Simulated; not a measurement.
## Energy ranking of ZnCd3Se2 structures

Level of theory: DFT PBE, scalar-relativistic, plane waves, PAW. All cells share a 420 eV cutoff and Γ-centred k meshes spaced at most about 0.3 Å⁻¹ (about 0.25 or finer for metals, 2π included). No spin polarisation.

Formation energies are uncorrected and refer to the elements' standard structures at the same level.

All energies are static (0 K, no zero-point motion). Only the structures computed here compete, so a lower one can exist. Zn atoms have no neighbour within bonding distance in P6/mmm, so such a cell has in effect fallen apart. The reference form of Se is held partly by dispersion forces, which this level lacks.

Invented guesses were relaxed alike, and ends that match in structure were merged. ΔE counts from the first row. Coordination counts Se atoms around Cd and Zn (those within 1.25 times the shortest such distance or 1.15 times the sum of covalent radii, 1.27 where that leaves under three; the shortest distance is added where it exceeds 1.18 times the sum of covalent radii; a slash parts the counts of unlike sites). The ends were matched against large subsets of the Crystallography Open Database and the Materials Project, so a missing match doesn't prove that a structure is unreported.

```tsv
#	reached from	type and space group	atoms	Å³/atom	coordination	ΔE (meV/atom)	gap on mesh (eV)	in databases
1	Al3Ni2Pt type (P4/mmm)	P4/mmm (No. 123)	6	25.7	Zn 2, Cd 4/8 from 3.7 Å	0	0.00	no match
2	random cell	P4/mmm (No. 123)	6	27.9	Zn 8 from 3.9 Å, Cd 4	79	0.00	no match
3	SmAl3Pd2 type (P6/mmm)	P6/mmm (No. 191)	6	28.9	Zn 6 from 4.1 Å, Cd 4	136	0.00	no match
```

The lowest: Space group P4/mmm (No. 123), tetragonal, a = 3.997 Å, c = 9.645 Å. Around Zn lie 2 Se at 2.37 Å and 8 Cd at 3.18 Å; around Cd on a site of symmetry 4mm lie 1 Cd at 2.93 Å, 4 Se at 2.97 Å, 4 Zn at 3.18 Å and 1 Cd at 3.36 Å; Cd on a site of symmetry 4/mmm has 2 Cd at 3.36 Å, 8 Se at 3.74 Å and 4 Cd at 4.00 Å; Se is surrounded by 1 Zn at 2.37 Å, 4 Cd at 2.97 Å and 4 Cd at 3.74 Å. Its energy over the elements is −0.13 eV/atom. Whether it is stable depends on the other phases of the system, which aren't compared here. An observed structure of this formula, if there is one, may be missing.

```cif
data_structure
_symmetry_space_group_name_H-M 'P4/mmm'
_symmetry_Int_Tables_number 123
_cell_length_a 3.9974
_cell_length_b 3.9974
_cell_length_c 9.6451
_cell_angle_alpha 90.000
_cell_angle_beta 90.000
_cell_angle_gamma 90.000
_cell_volume 154.12
loop_
_atom_site_label
_atom_site_type_symbol
_atom_site_symmetry_multiplicity
_atom_site_Wyckoff_symbol
_atom_site_fract_x
_atom_site_fract_y
_atom_site_fract_z
_atom_site_occupancy
Zn1 Zn 1 a 0.00000 0.00000 0.00000 1
Cd1 Cd 2 h 0.50000 0.50000 0.15171 1
Cd2 Cd 1 d 0.50000 0.50000 0.50000 1
Se1 Se 2 g 0.00000 0.00000 0.24539 1
```

The second: Space group P4/mmm (No. 123), tetragonal, a = 5.396 Å, c = 5.748 Å. Around Zn lie 2 Cd at 2.87 Å; Cd on a site of symmetry 4mm has 1 Cd at 2.73 Å, 1 Cd at 3.02 Å and 4 Se at 3.09 Å; around Cd on a site of symmetry 4/mmm lie 4 Se at 2.70 Å and 2 Zn at 2.87 Å; Se is surrounded by 2 Cd at 2.70 Å and 4 Cd at 3.09 Å. Counting Se atoms around Cd and Zn, the first has Zn 2, Cd 4/8 from 3.7 Å and the second has Zn 8 from 3.9 Å, Cd 4. Cells relaxed within their symmetry can be saddle points.

```cif
data_structure
_symmetry_space_group_name_H-M 'P 1'
_symmetry_Int_Tables_number 1
_cell_length_a 5.3958
_cell_length_b 5.3958
_cell_length_c 5.7485
_cell_angle_alpha 90.000
_cell_angle_beta 90.000
_cell_angle_gamma 90.000
_cell_volume 167.36
loop_
_atom_site_label
_atom_site_type_symbol
_atom_site_fract_x
_atom_site_fract_y
_atom_site_fract_z
_atom_site_occupancy
Zn1 Zn 0.50000 0.50000 0.50000 1
Cd1 Cd 0.00000 0.00000 0.73746 1
Cd2 Cd 0.00000 0.00000 0.26254 1
Cd3 Cd 0.50000 0.50000 0.00000 1
Se1 Se 0.00000 0.50000 0.00000 1
Se2 Se 0.50000 0.00000 0.00000 1
```

Some candidate types were left out of the draw beforehand, so a known form may be missing.
